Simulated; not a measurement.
Input

```yaml
crystal:
  lattice:
    - [3.652194988, 0.0, 0.0]
    - [-1.826097494, 3.1628936392, 0.0]
    - [0.0, 0.0, 6.0219994471]
  atoms:
    - { symbol: Pb, position: [0.3333333333, 0.6666666667, 0.25] }
    - { symbol: Pb, position: [0.6666666667, 0.3333333333, 0.75] }
hamiltonian:
  xc: blyp
  pseudopotentials:
    kind: paw
    paw:
      Pb: "pseudopotentials/Pb.paw"
basis:
  ecutwfc: 420
  fft_grid_basis: typed
kpoints:
  mp_grid: { grid: [11, 11, 6], shift: [0, 0, 0] }
magnetization:
  spin_polarized: false
scf:
  occupations: { method: fermi_dirac, width: 0.1 }
  lower_state_search: "off"
output:
  stress: true
```

and its output:

```
Engine: dft, aarch64-unknown-linux-gnu
Pseudopotentials: kind: paw
Pseudopotential: Pb, paw, valence charge 14, recommended cutoff 420 eV (normal) 
Functional definition: BLYP
  parameter beta = 0.0042
  parameter a = 0.04918
  parameter b = 0.132
  parameter c = 0.2533
  parameter d = 0.349
  exchange = b88_x(beta = beta)
  correlation = lyp_c(a = a, b = b, c = c, d = d)
Crystal: 2 atoms, lattice volume = 69.563 Å³
Basis set: ecut = 420 eV, 1341 PW (Γ), exchange–correlation on 50×50×90 points (8 copies of the dense FFT grid, shifted against one another)
Bands: 18, of which v1, the nominal top of the filled ones, is band 14 counted from 1 (13 counted from 0)
Symmetry: 24 space group operations
Space group: P63/mmc (ITA 194), of the structure as read, at distance tolerance 4.1e-5 Å
k-points: 64 of 726
Non-local potential: Pb, projectors of the file, l = 0: 2, l = 1: 2, l = 2: 2, l = 3: 2
PAW form: soft (Blöchl's): semilocal exchange-correlation on the pseudo side does not see the compensation charge
PAW frozen core: Pb, regenerated for the run's functional, and the local potential with it (the file was generated under x = pbe(κ = 0.804, μ = 0.2195149727645171), c = pbe(β = 0.06672455060314922))
PAW one-centre angular grid: Pb, 590 points (default); XC on 64 Gauss nodes
Initial density: superposition of atomic densities (neutral atoms: chi_scale 0, normalization atom), corrected by the library's trained network
Initial wavefunctions: pseudopotential atomic-orbital guess
Functional: x = b88, c = lyp
SCF iter   1: F=—  HF=-23869.280136 eV  |F-HF|=—  |Δ(HF+E_count)|=         —  Δρ=5.19e-3  dr2=1.30e-2  ethr=1.77e-3  ⟨swp⟩=6.0  Hψ=5255  notcnv=0
SCF iter   2: F=—  HF=-23869.278000 eV  |F-HF|=—  |Δ(HF+E_count)|=   2.14e-3  Δρ=3.16e-3  dr2=5.42e-3  ethr=4.63e-5  ⟨swp⟩=1.2  Hψ=1678  notcnv=0
SCF iter   3: F=—  HF=-23869.278374 eV  |F-HF|=—  |Δ(HF+E_count)|=   3.74e-4  Δρ=7.66e-4  dr2=5.42e-4  ethr=1.93e-5  ⟨swp⟩=2.0  Hψ=2044  notcnv=0
SCF iter   4: F=—  HF=-23869.278640 eV  |F-HF|=—  |Δ(HF+E_count)|=   2.66e-4  Δρ=1.09e-3  dr2=5.45e-4  ethr=1.94e-6  ⟨swp⟩=2.0  Hψ=2046  notcnv=0
SCF iter   5: F=—  HF=-23869.278417 eV  |F-HF|=—  |Δ(HF+E_count)|=   2.23e-4  Δρ=2.94e-4  dr2=4.06e-5  ethr=1.94e-6  ⟨swp⟩=2.0  Hψ=1916  notcnv=0
SCF iter   6: F=—  HF=-23869.278403 eV  |F-HF|=—  |Δ(HF+E_count)|=   1.37e-5  Δρ=5.98e-5  dr2=1.97e-6  ethr=1.45e-7  ⟨swp⟩=2.0  Hψ=2019  notcnv=0
SCF iter   7: F=-23869.278404 eV  HF=-23869.278404 eV  |F-HF|=2.73e-8  |Δ(HF+E_count)|=   4.12e-7  Δρ=8.70e-6  dr2=6.72e-8  ethr=3.57e-10  ⟨swp⟩=3.1  Hψ=5141  notcnv=0
SCF 1 converged in 7 iterations: F = -23869.278404 eV  dr2 = 6.72e-8
SCF converged after 7 iterations
Free energy (F): -23869.278404 eV
Harris-Foulkes:  -23869.278404 eV  (|F-HF|=2.73e-8)
Internal energy: -23869.233813 eV  (E = F + TS)
E sigma→0 (E₀):  -23869.256109 eV
Entropy (-TS):   -0.044590 eV (-22.295 meV/atom)
Fermi energy:    9.475310 eV
--- Per-component energies (eV) ---
  E_band       = -113.105625
  E_kinetic    = 576.618894
  E_local      = -2208.251239  (includes V_loc(G=0)·N_el)
  E_nonlocal   = 693.714114
  E_hartree    = 872.278981
  E_xc         = -435.744585
  E_vxc        = -257.859589  (∫ρ·V_xc dr)
  E_paw        = -20870.478780  (= ΣΔE_a)
  E_vpaw       = -661.897875  (= ΣTr[D̂ρ^β])
  E_aug_tail   = 0.000095  (compensation charges beyond the density's cutoff)
  E_ewald      = -2497.142541
  E_core_change = -0.228752  (= ΣΔE_core)
  E_smearing   = -0.044590  (= −TS)
  E_closure    = -0.000000  (closes the sum)
  Σ components = -23869.278404   (vs F -23869.278404, Δ=0.00e0)
--- Stress (GPa, compression-positive) ---
       -0.159113       0.000000       0.000000
       -0.000000      -0.159113      -0.000000
        0.000000      -0.000000      -0.194023
  P = ⅓ Tr σ = -0.1707 GPa (-1.707 kbar)
```

The BLYP equation of state behind this (2 atoms in its input) took 2.2 s of wall time on 2 threads of Arm Neoverse V1. The host was shared, so the time is rough. The program was a development build.
